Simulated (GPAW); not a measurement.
Crystal: CuO.

```
Cu O
1.0
     3.42205    0.00000    0.00000
     0.00000    3.42205    0.00000
     0.00000    0.00000    4.26046
Cu O
2 2
Direct
  0.00000 0.50000 0.00000
  0.50000 0.00000 0.50000
  0.00000 0.00000 0.25000
  0.00000 0.00000 0.75000
```

Measurements of this composition are mostly on another form, of space group No. 15.

Base run:

```yaml
Program: GPAW 26.7.0
Functional: AM05
Potentials_or_basis: PAW data sets generated in the run's folder for this functional
Cutoff: 800 eV
Basis: pw
k_mesh: 6 × 6 × 5
Occupations: fermi-dirac, width 0.05 eV
Spin: no spin polarisation
```

Its results: pressure -6.9 GPa.

The run is repeated on the same cell with these changes: functional from AM05 to BLYP. What comes out?

Pressure 2.1 GPa.

BLYP binds less tightly than AM05, so the same cell stands under more pressure.

Caveats: with this Cu data set, volumes or pressures lay over 1.5 % or 2 GPa off other programs in two to four cells of ten; the run has no spin polarisation.

Wall times with 4 atoms in the input: AM05 band structure, 3.7 min; BLYP band structure, 3.7 min. They ran on one thread of Intel Xeon Platinum 8259CL (Skylake/Cascade Lake). This isn't a like-for-like benchmark. The hosts were shared with other jobs.
